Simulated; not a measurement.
## TiP: formation energy and pressure as volume per atom varies

Plane-wave density functional theory, PAW datasets, Gaussian smearing 0.05 eV: one cell in which all forces lie under 0.002 eV/angstrom; stress (xx yy zz yz xz xy) and pressure positive in compression; site moments are of spin alone; formation energy from the elements run alike, uncorrected. The results are calculated, by an electronic-structure code.

Cell of the first row (space group F-43m, No. 216):
```
cell vectors (Å)
   0.0000     2.7312     2.7312
   2.7312     0.0000     2.7312
   2.7312     2.7312     0.0000
atoms (fractions of the cell vectors)
Ti  0.00000  0.00000  0.00000
P   0.25000  0.25000  0.25000
```

Settings of every row: paw set soft_2; functional r2SCAN; spin treatment none; moment partition spheres; spin axis none; wave cutoff 500 eV; k mesh 10x10x10; SCF start atoms; lower state search light; symmetry use detected.

Atom first moment, atom hubbard u: 0 on all atoms.

Limits: the cell comes from a prototype or a list of computed structures and needn't be the stable phase.

```
row  volume per atom (Å³)  formation energy (eV per atom)  pressure (GPa)  energy above relaxed cell (meV per atom)
  1                20.373                         -0.6381           4.094                                     10.49
  2                20.797                         -0.6461           1.947                                      2.54
  3                21.222                         -0.6486           0.000                                         0
  4                21.255                         -0.6486          -0.148                                      0.01
  5                21.341                         -0.6484          -0.515                                       0.2
  6                21.646                         -0.6462          -1.768                                      2.38
  7                 22.07                               ?               ?                                         ?
  8                22.707                         -0.6217          -5.501                                     26.94
```

Question: what formation energy and pressure should row 7 give?

Worked fit of formation energy. Take u = (V_r/V)^(2/3) − 1 with V_r = 21.255 Å³ an atom, which is twice the finite (Eulerian) strain; such expansions in the strain, on which the Birch-Murnaghan equation of state is built, carry the rest volume and the bulk modulus. The shown rows have u = 0.02866, 0.01463, 0.00104, 0, -0.00269, -0.01208, -0.0431. Least squares give formation energy = −0.64859 − 0.0297 × u + 13.788 × u² eV per atom; a straight line predicts inner rows, each left out in turn, worse (root mean square 0.0062 against 2.1e-05 eV per atom). All shown rows lie on it to the printed digit. The withheld row has u = -0.02477, so the fit gives −0.64859 − 0.0297 × (-0.02477) + 13.788 × (-0.02477)² = -0.6394 eV per atom.

The calculation gave -0.6394 eV per atom. The fit meets it to the printed digit.

Worked fit of pressure. Take u = (V_r/V)^(2/3) − 1 with V_r = 21.255 Å³ an atom, which is twice the finite (Eulerian) strain; such expansions in the strain, on which the Birch-Murnaghan equation of state is built, carry the rest volume and the bulk modulus. The shown rows have u = 0.02866, 0.01463, 0.00104, 0, -0.00269, -0.01208, -0.0431. Least squares give pressure = −0.1458 + 138.436 × u + 329.39 × u² GPa; a straight line predicts inner rows, each left out in turn, worse (root mean square 0.15 against 0.0027 GPa). The rows lie off it by 0.002, -0.003, 0.001, -0.002, 0.001, 0.002, 0.000. The pressure vanishes at u = 0.0011, or V = 21.22 Å³ an atom, and there the bulk modulus at fixed shape and fractions is B = −V dP/dV = (2/3)(1 + u) dP/du = 92.8 GPa. The withheld row has u = -0.02477, so the fit gives −0.1458 + 138.436 × (-0.02477) + 329.39 × (-0.02477)² = -3.373 GPa.

The calculation gave -3.371 GPa. The fit lies 0.002 GPa (0.021 % of the column's range) below it; its largest miss of a shown row is 0.003 GPa.

The other values of row 7: energy above relaxed cell 9.21 meV per atom.

Timing: 8 timed runs behind this (r2SCAN single point; inputs of 2 atoms) took 3.2 to 5 s of wall time each (median 3.5 s), on 2 threads of Arm Neoverse V1. Launch command: `dft run input.yaml --threads 2 --pin off --max-ram 2662MiB --backend cpu --events-out ev --progress --plain --runs-dir out`. The hosts were shared with other jobs. The program was a development build.
